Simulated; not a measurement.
# ZnSe: reading a single point

```
CELL_PARAMETERS angstrom
0.00000 2.72032 2.72032
2.72032 0.00000 2.72032
2.72032 2.72032 0.00000
ATOMIC_POSITIONS crystal
Zn 0.00000 0.00000 0.00000
Se 0.50000 0.50000 0.50000
```

Single point with r2SCAN, no spin polarisation. Cutoff 500 eV, PAW datasets, 8×8×8 Γ-centred k mesh, tetrahedron filling.

Task: Describe some of the short contacts.

Result: Zn–Se at 2.72 Å: least valence density 0.25 e/Å³ and ELF 0.28 there. Both are smooth PAW fields, read partly inside the augmentation spheres.

Task: Which element gives electrons and which takes them?

Result: Bader charges in e: Zn +0.92, Se -0.92. In the mean Zn gives up most and Se takes most.

Task: Is it stable against the elements?

Result: -0.51 eV an atom against the elements' usual phases (free molecules for gases, crystals otherwise, with no correction for O₂ or N₂), so it is bound against them; other compounds may still compete. Relaxing would lower it.

Task: Is the cell too large or too small?

Result: The pressure is -4.8 GPa (compression positive), so with the atoms held at these fractions the cell would first shrink.

Task: What happens at the Fermi level?

Result: It is a metal, with about 0.48 states/eV a cell as the mean within 0.25 eV of the Fermi level, mostly Se p (89 %).

Origin: a known structure type with other elements, at an estimated volume, so it need not be a known compound. Caveats: empty levels are not fully converged; forces and stress under tetrahedra may miss the slope of the energy.

Time and hardware: the run behind this (2 atoms in its input) needed 14 s of wall time on one thread (processor not recorded). The program was a development build.
